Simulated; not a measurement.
The elements of this relaxed trial crystal are hidden behind letters.

```
lattice vectors (Å)
   7.9459    0.0000    0.0000
  -3.9729    6.8813    0.0000
   0.0000    0.0000    4.9804
fractional positions
X 0.6739 0.8100 0.7500
X 0.1361 0.3261 0.7500
X 0.1900 0.8639 0.7500
X 0.3261 0.1900 0.2500
X 0.8100 0.1361 0.2500
X 0.8639 0.6739 0.2500
Z 0.6667 0.3333 0.7500
Z 0.3333 0.6667 0.2500
Q 0.3693 0.2110 0.7500
Q 0.7890 0.1584 0.7500
Q 0.8416 0.6307 0.7500
Q 0.1584 0.3693 0.2500
Q 0.6307 0.7890 0.2500
Q 0.2110 0.8416 0.2500
```

Method: DFT PBE, scalar-relativistic, plane waves, PAW. The final run on the 14-atom cell used 420 eV, a Γ-centred 6×6×6 mesh, 0.10 eV smearing and no spin polarisation.

| Quantity | Value |
| --- | --- |
| Space group | P6_3/m (No. 176) |
| Conventional cell | a = 7.946 Å, c = 4.980 Å |
| Volume per atom | 19.45 Å³ |
| Density | 3.09 g/cm³ |
| Energy over the elements | −0.95 eV/atom |
| Gap on the 6×6×6 mesh of the 14-atom cell | 0 eV (a metal) |

Energies are uncorrected and count from the elements' standard states at the same level.

Task: X is an s-block element of period 4, Z is a d-block element of period 5 and Q is a p-block element of period 2. Which elements are they?

Result: X = Ca, Z = Zr, Q = N, so the formula is Ca3ZrN3. Density times volume gives a mean mass of 3.09 × 19.45/1.6605 = 36.2 u per atom, and this set has 36.2 u. Ca has 4 N at 2.39–2.51 Å, 4 Ca at 3.36 Å, 2 Zr at 3.43 Å and 1 Zr at 3.76 Å; Zr has 3 N at 2.06 Å, 6 Ca at 3.43 Å and 3 Ca at 3.76 Å; around N lie 1 Zr at 2.06 Å and 4 Ca at 2.39–2.51 Å. Other sets within the hints have nearly the same mass, so mass alone doesn't settle it; this one was computed.

The cell is a metal run without spin; a magnetic state may lie lower. A later test with randomly moved atoms came back to the same energy, though modes that don't fit the test's cell weren't probed. Another cell of the same search, in R3m, lies 80 meV/atom lower, so this cell isn't the stable form at this level.

Wall time of the runs, where recorded: PBE single point (14 atoms), 33 s; PBE cell relaxation (3 runs, 7 to 14 atoms), 44 s to 2.8 min each. They ran on one thread of AMD EPYC 7R43 (Zen 3). Launch command: `dft run input.yaml --threads 1 --pin off --max-ram 2560MiB --backend cpu --events-out ev --progress --plain --runs-dir out`. Each time covers all that its run computed. The hosts were shared, so the times are rough. The program was a development build.
